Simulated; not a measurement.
## Relaxing hafnium (bcc)

All numbers below come from DFT, PBEsol, plane waves (420 eV) with PAW, scalar-relativistic. (PAW data from PBE, frozen cores regenerated.)

k-point mesh 12×12×12, Fermi-Dirac smearing 0.1 eV, no spin polarisation. Cell and atoms relax.

Starting structure:

```yaml
crystal:
  lattice:
    - [-1.7752869173, 1.7752869173, 1.7752869173]
    - [1.7752869173, -1.7752869173, 1.7752869173]
    - [1.7752869173, 1.7752869173, -1.7752869173]
  atoms:
    - { symbol: Hf, position: [0.0, 0.0, 0.0] }
hamiltonian:
  xc: pbesol
  pseudopotentials:
    kind: paw
    paw:
      Hf: "pseudopotentials/Hf.paw"
basis:
  ecutwfc: 420
  fft_grid_basis: typed
kpoints:
  mp_grid: { grid: [12, 12, 12], shift: [0, 0, 0] }
magnetization:
  spin_polarized: false
scf:
  occupations: { method: fermi_dirac, width: 0.1 }
relax:
  max_steps: 60
  f_tol: 0.01
  cell: {}
```

What cell does the relaxation end in?

Im-3m with a = 3.492 Å; 21.29 Å³ per atom against 22.38 at the start (-4.9 %).

How much energy does the relaxation gain?

16.8 meV per atom.

Path of the relaxation (the plane waves are chosen anew near the end, which can shift the energy a little):

```csv
step,E − E(final) (meV/atom),V (Å³/atom),P (GPa),max force (eV/Å)
0,16.81,22.380,-4.79,0.000
1,-0.16,21.365,-0.33,0.000
2,-0.24,21.294,0.02,0.000
3,0.00,21.294,0.02,0.000
```

The PBEsol relaxation behind this needed 3.6 s of wall time on 2 threads (processor not recorded). The program was a development build.
